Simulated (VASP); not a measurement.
**B16N17: single point with PBEsol**

Slab: B16N17, a slab with vacuum.

```
CELL_PARAMETERS angstrom
10.04000 0.00000 0.00000
-5.02000 8.69490 0.00000
0.00000 0.00000 13.00000
ATOMIC_POSITIONS crystal
B 0.98973 0.99672 0.08635
B 0.99765 0.25347 0.06581
B 0.00707 0.49677 0.07889
B 0.00310 0.74707 0.08020
B 0.25285 0.00224 0.07608
B 0.26081 0.26386 0.07496
B 0.26113 0.50473 0.06723
B 0.26507 0.75612 0.06848
B 0.50772 0.00737 0.05105
B 0.49059 0.24567 0.07713
B 0.51369 0.49872 0.08538
B 0.50657 0.74873 0.06862
B 0.74971 0.99769 0.06828
B 0.75011 0.25133 0.06376
B 0.75101 0.48868 0.07222
B 0.74960 0.73936 0.09789
N 0.16376 0.08268 0.07473
N 0.16692 0.33724 0.06709
N 0.17378 0.58521 0.07718
N 0.17787 0.83431 0.07474
N 0.42330 0.08622 0.07182
N 0.41806 0.33792 0.08768
N 0.43029 0.59177 0.06935
N 0.42691 0.83326 0.07195
N 0.67526 0.08155 0.04294
N 0.66185 0.32304 0.06962
N 0.67718 0.57735 0.08159
N 0.66853 0.82318 0.09723
N 0.90917 0.08278 0.08514
N 0.91181 0.33322 0.06700
N 0.92463 0.57594 0.06618
N 0.92429 0.83460 0.08371
N 0.13602 0.25951 0.28798
```

The cell was built by a generator and needn't be a form met in nature.

- Program: VASP 6.6.1
- Task: single point
- Functional: PBEsol
- Potentials or basis: VASP PAW PBE potentials, release 64 (B, N)
- Cutoff: 520 eV
- k mesh: 1 × 1 × 1
- Occupations: fermi-dirac, width 0.02 eV
- Spin: collinear spin, typed start
- Dipole correction: no
- Further INCAR settings: LREAL = Auto; ALGO = Normal; EDIFF = 1e-07; NBANDS = 92

```yaml
Largest_force: 5.808 eV/Å
Band_gap_on_the_k_mesh: 2.58 eV, direct
Net_moment: 3.00 μB per cell
Site_moments: B -0.00, +0.00; N +0.01, +0.02, +0.00, -0.00, +1.92 μB
Valence_electrons_inside_the_program's_atomic_spheres: B 2.11, 2.08, 2.21, 2.03, 2.12, 2.17, 2.05, 2.19, 2.15, 2.29, 2.14, 2.22; N 3.87, 3.97, 3.96, 3.95, 4.02, 4.08, 3.99, 3.98, 4.05, 3.94, 4.04, 3.27
```

Forces in eV/Å, atoms in the order of the input:
```
B    2.783  1.758 -0.730
B    0.692 -1.332  1.246
B   -0.111  0.957 -1.481
B    1.925  0.137 -1.141
B   -0.432 -0.759 -0.256
B   -3.651 -4.516  0.071
B   -1.183  0.326  0.621
B   -1.613 -1.864  1.190
B    1.213 -2.211  1.903
B    2.768  1.361 -0.099
B   -2.756  2.206 -1.145
B    0.980  1.933  1.973
B    0.415 -2.194  1.704
B    0.847 -2.511 -1.215
B    2.092  0.994  0.003
B    1.596  2.317 -1.764
N    0.580  1.768  0.558
N    1.066  0.164 -0.264
N    1.249  0.201 -0.469
N   -2.052  0.190  0.107
N   -1.682 -1.330 -0.644
N    1.989 -0.477 -0.115
N    0.644 -5.034  0.059
N   -0.513  2.729 -2.078
N   -2.694  0.867  0.441
N   -1.845  1.555  0.341
N   -1.068 -0.280  0.884
N   -0.819  2.552 -1.869
N    1.910  1.307 -0.944
N    2.479  0.187  0.450
N   -2.950  1.515  1.379
N   -1.870 -2.499  1.273
N    0.008 -0.018  0.010
```

Levels at points of the mesh, in eV from the valence-band top:
Spin up:
```
           k point  band 66  band 67  band 68  band 69  band 70  band 71
(0.00, 0.00, 0.00)    -0.22    -0.14     0.00     4.87     5.08     5.19
```
Spin down:
```tsv
k point	band 62	band 63	band 64	band 65	band 66	band 67	band 68	band 69
(0.00, 0.00, 0.00)	-0.28	-0.25	-0.14	-0.01	2.58	2.61	2.66	4.88
```

It took 15 min on 1 thread of Intel(R) Xeon(R) Platinum 8488C (Sapphire Rapids), with other jobs on the host, peak memory 1.5 GiB.

Caveat: the PAW data sets were made with another functional, which shifts forces and pressure a little. As with any semilocal functional, this PBEsol gap is likely too small.
